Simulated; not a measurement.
AlGaAs2 as one 4-atom ordering (R3m) on the zincblende lattice at its r2SCAN geometry, in a plane-wave code. One HSE06 run serves as the base. The settings are then varied one at a time, some on purpose to values that make no sense. Doubtful ones may also carry a cap on iterations. All numbers are computed, and spin polarisation is off unless an edit sets a moment.

Base input:
```yaml
crystal:
  lattice:
    - [2.0066904829, 1.1585632905, 6.5457005996]
    - [-2.0066904829, 1.1585632905, 6.5457005996]
    - [0.0, -2.317126581, 6.5457005996]
  atoms:
    - { symbol: Al, position: [1.0003262827, 0.0003262827, 0.0003262827] }
    - { symbol: Ga, position: [0.4998281803, 0.4998281803, 0.4998281803] }
    - { symbol: As, position: [0.3747295485, 0.3747295485, 0.3747295485] }
    - { symbol: As, position: [0.8751159884, 0.8751159884, 0.8751159884] }
kpoints:
  mp_grid: { grid: [4, 4, 4] }
hamiltonian:
  xc: hse06
scf:
  occupations: { method: fixed }
  n_extra_bands: 5
output:
  forces: true
  stress: true
  eigenvalues: true
  write_density: true
  write_potential: true
  elf: true
  volumetric_format: npy
```

Base results:
```
Basis set: ecut = 420 eV, 1779 PW (Γ), FFT grids on a1−a2, a2, −a2+a3
Symmetry: 6 space group operations
Space group: R3m (ITA 160)
k-points: 13 of 64 (time reversal used)
Exchange kernel: α = 0.2500, screened, ω = 0.2079 Å⁻¹, Wigner–Seitz truncation, v(0) = 1036.1607 eV·Å³, q-mesh 4×4×4
hybrid SCF converged: 2 outer / 15 inner (+4 warm-up)
Free energy (F): -14037.800289 eV
Fermi energy:    6.766418 eV
--- Forces (eV/Å), atoms counted from 1 ---
  atom   1  Al      0.00000      0.00000    -0.02189
  atom   2  Ga      0.00000      0.00000      0.01218
  atom   3  As      0.00000      0.00000    -0.02433
  atom   4  As      0.00000      0.00000      0.03402
--- Stress (GPa, compression-positive) ---
        0.785717       0.000000       0.000000
        0.000000       0.785717       0.000000
        0.000000       0.000000       0.005204
  P = ⅓ Tr σ = 0.5255 GPa (5.255 kbar)
--- Band table (eV; the first three rows and the last of 13) ---
  k-point 0: bands = […, 0.1392, 5.6522, 5.6522, 6.7546, 6.7546, 6.7664, 8.5082, 9.4839, 11.5811, 11.5811, …]
  k-point 1: bands = […, 0.5051, 3.1047, 3.3682, 5.0666, 5.6778, 5.7363, 10.0519, 10.5444, 11.3765, 13.1673, …]
  k-point 2: bands = […, 0.2516, 1.0329, 3.4949, 3.6762, 4.7187, 4.8387, 9.7589, 9.9435, 12.5645, 12.6349, …]
  k-point 12: bands = […, 2.4681, 3.0802, 5.9470, 5.9470, 6.2911, 6.2911, 9.2286, 9.9119, 12.2789, 12.2789, …]
```
The gap over this mesh is 1.742 eV.

Run as `dft run input.yaml --threads 4 --pin off --max-ram 3686MiB --backend cpu --events-out ev --progress --plain --runs-dir out`. Wall time 49 s on 4 threads of Arm Neoverse N1, on a shared host, load about 0.8 per core; peak host memory 1.7 GiB.

Task: These lines are set or replaced. What follows?
```yaml
hamiltonian:
  xc:
    exchange: pbe
    correlation: pbe
    exx: { coeff: 1.0, omega: 0.2078 }
```

Result: That is 100 % exact exchange, screened with ω = 0.2078 1/Å, against HSE06's 25 % screened at 0.208 1/Å. The mean stress moves by -4.4 GPa and the gap on the mesh by +2.460 eV (to 4.201). Totals of different functionals aren't comparable.
```
Basis set: ecut = 420 eV, 1779 PW (Γ), FFT grids on a1−a3, a2−a3, a3
Exchange kernel: α = 1.0000, screened, ω = 0.2078 Å⁻¹, Wigner–Seitz truncation, v(0) = 1036.8310 eV·Å³, q-mesh 4×4×4
hybrid SCF converged: 4 outer / 25 inner (+4 warm-up)
Free energy (F): -14049.960997 eV
Fermi energy:    5.274544 eV
--- Forces (eV/Å), atoms counted from 1 ---
  atom   1  Al      0.00000      0.00000    -0.03888
  atom   2  Ga      0.00000      0.00000      0.02692
  atom   3  As      0.00000      0.00000      0.04827
  atom   4  As      0.00000      0.00000    -0.03610
--- Stress (GPa, compression-positive) ---
       -3.737839       0.000000       0.000000
        0.000000      -3.737839       0.000000
        0.000000       0.000000      -4.290941
  P = ⅓ Tr σ = -3.9222 GPa (-39.222 kbar)
--- Band table (eV; the first three rows and the last of 13) ---
  k-point 0: bands = […, -2.7968, 3.8917, 3.8917, 5.2190, 5.2190, 5.2745, 10.0828, 10.9386, 12.8294, 12.8294, …]
  k-point 1: bands = […, -2.2540, 0.9258, 1.4203, 3.1994, 3.9718, 4.1353, 11.1177, 11.6739, 12.8891, 14.5021, …]
  k-point 2: bands = […, -2.4387, -1.7394, 1.4292, 1.6126, 2.7669, 2.9355, 10.6716, 10.8650, 13.8949, 13.9876, …]
  k-point 12: bands = […, 0.3661, 0.9541, 4.2594, 4.2594, 4.6868, 4.6868, 10.6905, 11.2088, 13.6378, 13.6378, …]
```

Task: Predict the outcome of this edit.
```yaml
hamiltonian:
  xc:
    exchange: pbe
    correlation: pbe
    exx: { coeff: 0.5, omega: 0.2078 }
```

Result: That is 50 % exact exchange, screened with ω = 0.2078 1/Å, against HSE06's 25 % screened at 0.208 1/Å. The mean stress moves by -1.7 GPa and the gap on the mesh by +0.958 eV (to 2.700). Totals of different functionals aren't comparable.
```
Basis set: ecut = 420 eV, 1779 PW (Γ), FFT grids on a1−a3, a2−a3, a3
Exchange kernel: α = 0.5000, screened, ω = 0.2078 Å⁻¹, Wigner–Seitz truncation, v(0) = 1036.8310 eV·Å³, q-mesh 4×4×4
hybrid SCF converged: 3 outer / 18 inner (+4 warm-up)
Free energy (F): -14041.592542 eV
Fermi energy:    6.306103 eV
--- Forces (eV/Å), atoms counted from 1 ---
  atom   1  Al      0.00000      0.00000    -0.02628
  atom   2  Ga      0.00000      0.00000      0.01599
  atom   3  As      0.00000      0.00000      0.00749
  atom   4  As      0.00000      0.00000      0.00277
--- Stress (GPa, compression-positive) ---
       -0.938930       0.000000       0.000000
        0.000000      -0.938930       0.000000
        0.000000       0.000000      -1.628868
  P = ⅓ Tr σ = -1.1689 GPa (-11.689 kbar)
```

Task: Predict the outcome of this edit.
```yaml
basis:
  ecutwfc: 500
```

Result: 2345 plane waves in place of 1779. The free energy moves by -1.3 meV an atom, the mean stress by 0.0 GPa and the gap on the mesh by 0.000 eV (to 1.742). The base cutoff was converged to that degree.
```
Basis set: ecut = 500 eV, 2345 PW (Γ), FFT grids on a1−a3, a2−a3, a3
hybrid SCF converged: 2 outer / 15 inner (+4 warm-up)
Free energy (F): -14037.805642 eV
Fermi energy:    6.766021 eV
--- Forces (eV/Å), atoms counted from 1 ---
  atom   1  Al      0.00000      0.00000    -0.02196
  atom   2  Ga      0.00000      0.00000      0.01223
  atom   3  As      0.00000      0.00000    -0.02475
  atom   4  As      0.00000      0.00000      0.03446
--- Stress (GPa, compression-positive) ---
        0.788184       0.000000       0.000000
        0.000000       0.788184       0.000000
        0.000000       0.000000       0.007695
  P = ⅓ Tr σ = 0.5280 GPa (5.280 kbar)
```

Spin-orbit coupling is left out.

The program warns that its thresholds are loose for a hybrid's stress.
